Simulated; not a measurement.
Below is a relaxed structure of Si3Bi2Te2. The cell was found from a structure generator's guess, not taken from experiment.

Method: DFT PBE, scalar-relativistic, plane waves, PAW. Cutoff 420 eV, Γ-centred mesh, Gaussian smearing, no spin polarisation.

```xyz
7
Lattice="3.0394 1.7548 5.6636 -3.0394 1.7548 5.6636 0.0000 -3.5096 5.6636" Properties=species:S:1:pos:R:3 pbc="T T T"
Si    1.7767   -1.0258    8.5153
Si    0.0000    2.0516    8.5153
Si   -1.7767   -1.0258    8.5153
Bi    0.0000    0.0000   10.5040
Bi    0.0000    0.0000    6.3956
Te    0.0000    0.0000   16.7817
Te    0.0000    0.0000    3.0163
```

The zero of energy is the elements' standard structures at the same level; no fitted shifts are applied.

Problem. Find its symmetry and describe it.

Solution. R3m (No. 160). Conventional cell: a = 6.079 Å, c = 16.991 Å. Si is surrounded by 2 Si at 2.53 Å, 2 Bi at 2.86–2.95 Å and 3 Te at 2.98–3.06 Å; Bi on its first site is surrounded by 3 Si at 2.86 Å, 3 Te at 3.56 Å, 3 Bi at 3.84 Å, 3 Si at 3.95 Å and 3 Te at 3.96 Å; around Bi on its second site lie 3 Si at 2.95 Å, 1 Te at 3.38 Å, 3 Te at 3.63 Å, 3 Bi at 3.84 Å, 1 Bi at 4.11 Å and 3 Te at 4.19 Å; Te on its first site has 3 Si at 2.98 Å, 1 Te at 3.23 Å and 6 Bi at 3.56–3.63 Å; 1 more site not described.

Problem. How far does it lie from the elements in energy?

Solution. +0.39 eV/atom. The separate elements lie lower, so it is unstable against them.

Problem. Is it a metal?

Solution. Yes, bands cross the Fermi level on the 6×6×6 mesh.

The last run used a 6×6×6 mesh for its 7-atom cell and Gaussian smearing of 0.10 eV. Spin–orbit coupling, which can matter for Bi and Te, is left out. The reference form of Te is held partly by dispersion forces, which this level lacks. Symmetry constrained the relaxation, so the result can be a saddle point. Another cell of the same search, in Fmm2, lies 87 meV/atom lower, so this cell isn't the stable form at this level.

Timing: 3 of the runs behind this (PBE cell relaxation; inputs of 7 atoms) needed 50 s to 3.8 min of wall time each, on one thread of Intel Xeon Platinum 8488C (Sapphire Rapids). Launch command: `dft run input.yaml --threads 1 --pin off --max-ram 2560MiB --backend cpu --events-out ev --progress --plain --runs-dir out`. The hosts were shared, and the program was a development build.
